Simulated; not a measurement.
## Be2Cl: before and after

Method: DFT PBE, scalar-relativistic, plane waves, PAW. Settings: cutoff 420 eV, Γ-centred meshes no coarser than 0.19 Å⁻¹ for metals and 0.3 Å⁻¹ for insulators (2π included), Gaussian smearing.

The start was the AlB2 type (P6/mmm, No. 191), relaxed within its symmetry. A cell of 6 atoms (2 times the primitive one) was then disturbed at random, relaxed without symmetry and relaxed once more on a fine mesh. For metals, differences of a few meV/atom aren't resolved. No dispersion correction is applied, so the spacing between layers, chains or molecules is poorly fixed, and with it the volume and density.

Before:

```
Be Cl
1.0
     3.75958    0.00000    0.00000
    -1.87979    3.25589    0.00000
     0.00000    0.00000    4.15063
Be Cl
2 1
Direct
  0.33333 0.66667 0.50000
  0.66667 0.33333 0.50000
  0.00000 0.00000 0.00000
```

After:

```cif
data_structure
_symmetry_space_group_name_H-M 'C2/c'
_symmetry_Int_Tables_number 15
_cell_length_a 10.2401
_cell_length_b 3.0691
_cell_length_c 5.4647
_cell_angle_alpha 90.000
_cell_angle_beta 104.901
_cell_angle_gamma 90.000
_cell_volume 165.97
loop_
_atom_site_label
_atom_site_type_symbol
_atom_site_symmetry_multiplicity
_atom_site_Wyckoff_symbol
_atom_site_fract_x
_atom_site_fract_y
_atom_site_fract_z
_atom_site_occupancy
Be1 Be 8 f 0.80670 0.51473 0.15300 1
Cl1 Cl 4 e 0.00000 0.71096 0.25000 1
```

Is this a distortion of the same structure or a reconstruction, and what lowers the energy?

A reconstruction, from P6/mmm (No. 191) to C2/c (No. 15). Each Be has on average 6 Be contacts in place of 3, longer on average (2.17 → 2.47 Å); Be–Cl bonds form, at 2.01 Å.

What does it gain?

968 meV/atom, with the volume going from 16.94 to 13.83 Å³/atom. Against the elements the energy goes from 0.91 to -0.06 eV/atom.

Cost: 4 runs of about 7.6 core-minutes in all, on Arm Neoverse V2 (shared hosts).